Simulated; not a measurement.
Level of theory: DFT PBE, scalar-relativistic, plane waves, PAW. Settings: cutoff 420 eV, Γ-centred meshes spaced at most about 0.3 Å⁻¹, and about 0.25 Å⁻¹ or finer for metals (2π included), Gaussian smearing. No spin polarisation.

Each guess is relaxed in cell and atoms at zero pressure, on a coarse mesh first where it starts far from rest and then on a converged one. The steps can't lower the symmetry of the start, but it can rise. Energies are static (0 K, no zero-point motion).

Two unrelaxed guesses for Lu2Si2O:

A.

```cif
data_structure
_symmetry_space_group_name_H-M 'I4/mmm'
_symmetry_Int_Tables_number 139
_cell_length_a 3.9327
_cell_length_b 3.9327
_cell_length_c 9.6019
_cell_angle_alpha 90.000
_cell_angle_beta 90.000
_cell_angle_gamma 90.000
_cell_volume 148.51
loop_
_atom_site_label
_atom_site_type_symbol
_atom_site_symmetry_multiplicity
_atom_site_Wyckoff_symbol
_atom_site_fract_x
_atom_site_fract_y
_atom_site_fract_z
_atom_site_occupancy
Lu1 Lu 4 e 0.50000 0.50000 0.13816 1
Si1 Si 4 d 0.50000 0.00000 0.25000 1
O1 O 2 a 0.00000 0.00000 0.00000 1
```

B.

```cif
data_structure
_symmetry_space_group_name_H-M 'P3m1'
_symmetry_Int_Tables_number 156
_cell_length_a 4.3639
_cell_length_b 4.3639
_cell_length_c 6.0733
_cell_angle_alpha 90.000
_cell_angle_beta 90.000
_cell_angle_gamma 120.000
_cell_volume 100.16
loop_
_atom_site_label
_atom_site_type_symbol
_atom_site_symmetry_multiplicity
_atom_site_Wyckoff_symbol
_atom_site_fract_x
_atom_site_fract_y
_atom_site_fract_z
_atom_site_occupancy
Lu1 Lu 1 a 0.00000 0.00000 0.39330 1
Lu2 Lu 1 a 0.00000 0.00000 0.00513 1
Si1 Si 1 c 0.66667 0.33333 0.39084 1
Si2 Si 1 c 0.66667 0.33333 0.01500 1
O1 O 1 b 0.33333 0.66667 0.57069 1
```

Question: Where do they end, and which end is lower?

Answer: B ends lower, by 218 meV/atom. A: I4/mmm at 14.9 Å³/atom → I4/mmm at 17.4 Å³/atom; B: P3m1 at 20.0 Å³/atom → P3m1 at 21.6 Å³/atom. Counting Lu or Si atoms around O (for each partner element, those within 1.25 times its shortest distance or 1.15 times the sum of covalent radii, where it is the nearest in units of that sum or under 1.3), the end of A has O 8 and the end of B has O 3. The end of A holds Si–Si nets (shortest 2.41 Å); in the end of B the shortest Si–Si distance is 3.41 Å. End of A. Conventional cell: a = 3.407 Å, c = 14.948 Å. Lu has 4 Si at 2.81 Å, 4 O at 2.84 Å, 1 Lu at 3.00 Å and 4 Lu at 3.41 Å; Si is surrounded by 4 Si at 2.41 Å and 4 Lu at 2.81 Å; O has 8 Lu at 2.84 Å and 4 O at 3.41 Å. End of B. Conventional cell: a = 3.415 Å, c = 10.679 Å. Around Lu on its first site lie 3 O at 2.10 Å and 3 Si at 3.05 Å; Si on its first site has 3 Lu at 2.90 Å; O has 3 Lu at 2.10 Å, 6 O at 3.41 Å and 3 Si at 3.62 Å; 2 more sites not described.

Ends held by symmetry can be saddle points. Weakly bound directions are ill-defined at this level, which has no dispersion term (P3m1), and this can change margins and order among such cells.
